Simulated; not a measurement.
All numbers below come from an electronic-structure code, DFT PBE, scalar-relativistic, plane waves, PAW. Settings: cutoff 420 eV, Γ-centred meshes spaced at most about 0.3 Å⁻¹, and about 0.25 Å⁻¹ or finer for metals (2π included), Gaussian smearing. No spin polarisation in the final relaxations.

All energies are static (0 K, no zero-point motion). All come from trial cells, and lower structures may exist.

Question: Order these relaxed structures of SbS3 by energy, lowest first, with the energy over the lowest of them.
A.

```
CELL_PARAMETERS angstrom
3.76004 0.00000 0.00000
0.00000 3.76004 0.00000
0.00000 0.00000 8.50254
ATOMIC_POSITIONS crystal
Sb 0.50000 0.50000 0.50000
S 0.00000 0.00000 0.88743
S 0.00000 0.00000 0.11257
S 0.00000 0.00000 0.50000
```

B.

```
CELL_PARAMETERS angstrom
0.00000 3.34176 3.34176
3.34176 0.00000 3.34176
3.34176 3.34176 0.00000
ATOMIC_POSITIONS crystal
Sb 0.00000 0.00000 0.00000
S 0.25000 0.25000 0.25000
S 0.75000 0.75000 0.75000
S 0.50000 0.50000 0.50000
```

C.

```
CELL_PARAMETERS angstrom
-2.75376 2.75376 2.75376
2.75376 -2.75376 2.75376
2.75376 2.75376 -2.75376
ATOMIC_POSITIONS crystal
Sb 0.00000 0.00000 0.00000
S 0.00000 0.50000 0.50000
S 0.50000 0.00000 0.50000
S 0.50000 0.50000 0.00000
```

D.

```
CELL_PARAMETERS angstrom
4.66865 0.00000 0.00000
0.00000 4.66865 0.00000
0.00000 0.00000 3.44922
ATOMIC_POSITIONS crystal
Sb 0.00000 0.00000 0.00000
S 0.50000 0.50000 0.00000
S 0.00000 0.50000 0.50000
S 0.50000 0.00000 0.50000
```

Answer: C (0 meV/atom), A (58 meV/atom), B (299 meV/atom), D (339 meV/atom). Forms: C Im-3m; A P4/mmm; B BiF3 (D0_3) type, Fm-3m; D Sb and S ordered on bcc sites, P4/mmm. Counting S atoms around Sb (those within 1.25 times the shortest such distance or 1.15 times the sum of covalent radii, 1.27 where that leaves under three; a plus sign parts nearer from farther groups; the shortest distance is added where it exceeds 1.18 times the sum of covalent radii): C has Sb 6; A has Sb 4; B has Sb 8+6 from 2.9 Å; D has Sb 8+4 from 2.9 Å. A holds S–S pairs (shortest 1.91 Å) (bonds between like non-metal atoms; other contacts aren't counted). Even the lowest lies +0.28 eV/atom against the elements.

No dispersion correction is applied, so the spacing and binding between layers, chains or molecules are poorly described (P4/mmm at 30.1 Å³/atom), and this can change margins and order among such cells. Spin–orbit coupling, which can matter for Sb, is left out. In Im-3m, P4/mmm at 30.1 Å³/atom, Fm-3m, P4/mmm at 18.8 Å³/atom an odd number of electrons in the primitive cell allows no gap without spin; a larger cell or a magnetic state could open one. A magnetic state wasn't ruled out in cells without spin, among them P4/mmm at 30.1 Å³/atom, Fm-3m, P4/mmm at 18.8 Å³/atom. Cells relaxed within their symmetry can be saddle points. Some candidate types were left out of the draw beforehand, so a known form may be missing.

Timing: 4 of the runs behind this (PBE cell relaxation; inputs of 4 atoms) took 59 s to 2.8 min of wall time each, on one thread of Intel Xeon at 2.5 GHz (Skylake/Cascade Lake). Launch command: `dft run input.yaml --threads 1 --pin off --max-ram 2560MiB --backend cpu --events-out ev --progress --plain --runs-dir out`. The hosts were shared, and the program was a development build.
